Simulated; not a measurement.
Cu Kα1 powder pattern (kinematic, no thermal factors).
```json
{"2θ (°)": "21.24", "relative intensity": "51"}
{"2θ (°)": "21.24", "relative intensity": "100"}
{"2θ (°)": "21.48", "relative intensity": "47"}
{"2θ (°)": "26.84", "relative intensity": "2"}
{"2θ (°)": "34.82", "relative intensity": "10"}
{"2θ (°)": "35.07", "relative intensity": "13"}
{"2θ (°)": "35.12", "relative intensity": "11"}
{"2θ (°)": "35.37", "relative intensity": "12"}
{"2θ (°)": "36.49", "relative intensity": "1"}
{"2θ (°)": "36.97", "relative intensity": "2"}
{"2θ (°)": "37.06", "relative intensity": "4"}
{"2θ (°)": "41.15", "relative intensity": "1"}
{"2θ (°)": "41.28", "relative intensity": "1"}
{"2θ (°)": "41.28", "relative intensity": "2"}
{"2θ (°)": "41.58", "relative intensity": "2"}
{"2θ (°)": "41.97", "relative intensity": "2"}
{"2θ (°)": "43.26", "relative intensity": "3"}
{"2θ (°)": "43.27", "relative intensity": "6"}
{"2θ (°)": "43.77", "relative intensity": "2"}
{"2θ (°)": "48.62", "relative intensity": "1"}
{"2θ (°)": "54.97", "relative intensity": "6"}
{"2θ (°)": "55.28", "relative intensity": "3"}
{"2θ (°)": "55.32", "relative intensity": "4"}
{"2θ (°)": "55.32", "relative intensity": "3"}
{"2θ (°)": "55.60", "relative intensity": "3"}
{"2θ (°)": "55.63", "relative intensity": "3"}
{"2θ (°)": "55.95", "relative intensity": "3"}
{"2θ (°)": "58.39", "relative intensity": "1"}
{"2θ (°)": "62.59", "relative intensity": "3"}
{"2θ (°)": "62.78", "relative intensity": "4"}
{"2θ (°)": "62.78", "relative intensity": "4"}
{"2θ (°)": "63.07", "relative intensity": "1"}
{"2θ (°)": "63.26", "relative intensity": "3"}
{"2θ (°)": "63.36", "relative intensity": "3"}
{"2θ (°)": "63.84", "relative intensity": "2"}
{"2θ (°)": "67.14", "relative intensity": "1"}
{"2θ (°)": "67.95", "relative intensity": "1"}
{"2θ (°)": "73.51", "relative intensity": "1"}
{"2θ (°)": "74.10", "relative intensity": "3"}
{"2θ (°)": "74.22", "relative intensity": "2"}
{"2θ (°)": "74.82", "relative intensity": "2"}
{"2θ (°)": "77.82", "relative intensity": "2"}
{"2θ (°)": "77.91", "relative intensity": "2"}
{"2θ (°)": "78.06", "relative intensity": "1"}
{"2θ (°)": "78.35", "relative intensity": "2"}
{"2θ (°)": "78.41", "relative intensity": "1"}
{"2θ (°)": "78.41", "relative intensity": "1"}
{"2θ (°)": "78.50", "relative intensity": "2"}
{"2θ (°)": "78.70", "relative intensity": "2"}
{"2θ (°)": "78.94", "relative intensity": "1"}
{"2θ (°)": "79.29", "relative intensity": "1"}
{"2θ (°)": "79.92", "relative intensity": "1"}
{"2θ (°)": "84.30", "relative intensity": "2"}
{"2θ (°)": "84.67", "relative intensity": "2"}
{"2θ (°)": "84.82", "relative intensity": "2"}
{"2θ (°)": "85.45", "relative intensity": "2"}
{"2θ (°)": "85.97", "relative intensity": "2"}
```

The pattern is computed from a structure relaxed with DFT PBE, scalar-relativistic, plane waves, PAW. No spin polarisation. Its elements are O, Si.

Task: Give the structure.

Result: SiO2.
Space group Cc (No. 9). a = 8.741 Å, b = 5.149 Å, c = 8.838 Å, α = 90.00°, β = 108.96°, γ = 90.00°
| atom | site | symmetry | x | y | z |
| --- | --- | --- | --- | --- | --- |
| Si | 4a | 1 | 0.8750 | 0.2262 | 0.3759 |
| Si | 4a | 1 | 0.9996 | 0.7311 | 0.2507 |
| O | 4a | 1 | 0.9419 | 0.4400 | 0.2776 |
| O | 4a | 1 | 0.3862 | 0.5598 | 0.8022 |
| O | 4a | 1 | 0.9843 | 0.7640 | 0.0636 |
| O | 4a | 1 | 0.1870 | 0.7813 | 0.3593 |

A pattern alone doesn't exclude other cells with like lines; this is the one computed.

The cell was found from a structure generator's guess, not taken from experiment.

Wall time of the runs with 12 atoms in the input, where recorded: PBE cell relaxation, 22 s; PBE single point, 86 s. They ran on 4 threads of Arm Neoverse V1. Launch command: `dft run input.yaml --threads 4 --pin off --max-ram 8192MiB --backend cpu --events-out ev --progress --plain --runs-dir out`. The times give a sense of scale, and aren't a controlled comparison. The hosts were shared, and the program was a development build.
